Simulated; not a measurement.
Geometry optimisation: input, command and trajectory.

```yaml
crystal:
  lattice:
    - [0.0, 3.9252172142, 3.9252172142]
    - [3.9252172142, 0.0, 3.9252172142]
    - [3.9252172142, 3.9252172142, 0.0]
  atoms:
    - { symbol: Ba, position: [0.0, 0.0, 0.0] }
    - { symbol: As, position: [0.5, 0.5, 0.5] }
    - { symbol: As, position: [0.25, 0.25, 0.25] }
    - { symbol: As, position: [0.75, 0.75, 0.75] }
basis:
  ecutwfc: 420
kpoints:
  mp_grid: { grid: [4, 4, 4] }
hamiltonian:
  xc: pbe
scf:
  occupations: { method: gaussian, width: 0.1 }
  lower_state_search: "off"
output:
  forces: true
  stress: true
  eigenvalues: true
relax:
  adjacent_minimum: "off"
  f_tol: 0.04
  max_steps: 70
  cell: { stress_tol: 0.4 }
```

```bash
dft run input.yaml --threads 1 --pin off --max-ram 2560MiB --backend cpu --events-out ev --progress --plain --runs-dir out
```

Computed with DFT PBE, scalar-relativistic, plane waves, PAW.

Of 5 frames 5 are shown, positions in Å and forces in eV/Å; the SCF threshold varies from step to step. Steps run on the plane waves of an earlier cell, with a Pulay correction in the pressure. The basis is chosen afresh for the last frame, the zero of the energies, and at times for earlier ones too; energy and pressure step there, also at an unchanged geometry.

```xyz
4
Lattice="0.0000 3.9252 3.9252 3.9252 0.0000 3.9252 3.9252 3.9252 0.0000" Properties=species:S:1:pos:R:3:forces:R:3 pbc="T T T" step=1 free_energy_over_end_meV_per_atom=97.46 pressure_GPa=-5.58
Ba    0.0000    0.0000    0.0000    0.0000    0.0000    0.0000
As    3.9252    3.9252    3.9252    0.0000    0.0000    0.0000
As    1.9626    1.9626    1.9626    0.0000    0.0000    0.0000
As    5.8878    5.8878    5.8878    0.0000    0.0000    0.0000
4
Lattice="0.0000 3.7350 3.7350 3.7350 0.0000 3.7350 3.7350 3.7350 0.0000" Properties=species:S:1:pos:R:3:forces:R:3 pbc="T T T" step=2 free_energy_over_end_meV_per_atom=1.94 pressure_GPa=-1.09
Ba    0.0000    0.0000    0.0000    0.0000    0.0000    0.0000
As    3.7350    3.7350    3.7350    0.0000    0.0000    0.0000
As    1.8675    1.8675    1.8675    0.0000    0.0000    0.0000
As    5.6025    5.6025    5.6025    0.0000    0.0000    0.0000
4
Lattice="0.0000 3.6943 3.6943 3.6943 0.0000 3.6943 3.6943 3.6943 0.0000" Properties=species:S:1:pos:R:3:forces:R:3 pbc="T T T" step=3 free_energy_over_end_meV_per_atom=-0.06 pressure_GPa=0.40
Ba    0.0000    0.0000    0.0000    0.0000    0.0000    0.0000
As    3.6943    3.6943    3.6943    0.0000    0.0000    0.0000
As    1.8472    1.8472    1.8472    0.0000    0.0000    0.0000
As    5.5415    5.5415    5.5415    0.0000    0.0000    0.0000
4
Lattice="0.0000 3.7051 3.7051 3.7051 0.0000 3.7051 3.7051 3.7051 0.0000" Properties=species:S:1:pos:R:3:forces:R:3 pbc="T T T" step=4 free_energy_over_end_meV_per_atom=-0.31 pressure_GPa=-0.02
Ba    0.0000    0.0000    0.0000    0.0000    0.0000    0.0000
As    3.7051    3.7051    3.7051    0.0000    0.0000    0.0000
As    1.8526    1.8526    1.8526    0.0000    0.0000    0.0000
As    5.5577    5.5577    5.5577    0.0000    0.0000    0.0000
4
Lattice="0.0000 3.7051 3.7051 3.7051 0.0000 3.7051 3.7051 3.7051 0.0000" Properties=species:S:1:pos:R:3:forces:R:3 pbc="T T T" step=5 free_energy_over_end_meV_per_atom=0.00 pressure_GPa=-0.03
Ba    0.0000    0.0000    0.0000    0.0000    0.0000    0.0000
As    3.7051    3.7051    3.7051    0.0000    0.0000    0.0000
As    1.8526    1.8526    1.8526    0.0000    0.0000    0.0000
As    5.5577    5.5577    5.5577    0.0000    0.0000    0.0000
```

The start puts this composition into another compound's structure type, which needn't suit it. At the end the space group is Fm-3m (tolerance 0.05 Å).

Time: 17 s on 1 thread of Intel(R) Xeon(R) Platinum 8259CL CPU @ 2.50GHz (Skylake/Cascade Lake), on a shared host, peak memory 0.45 GiB.

The k mesh is coarse.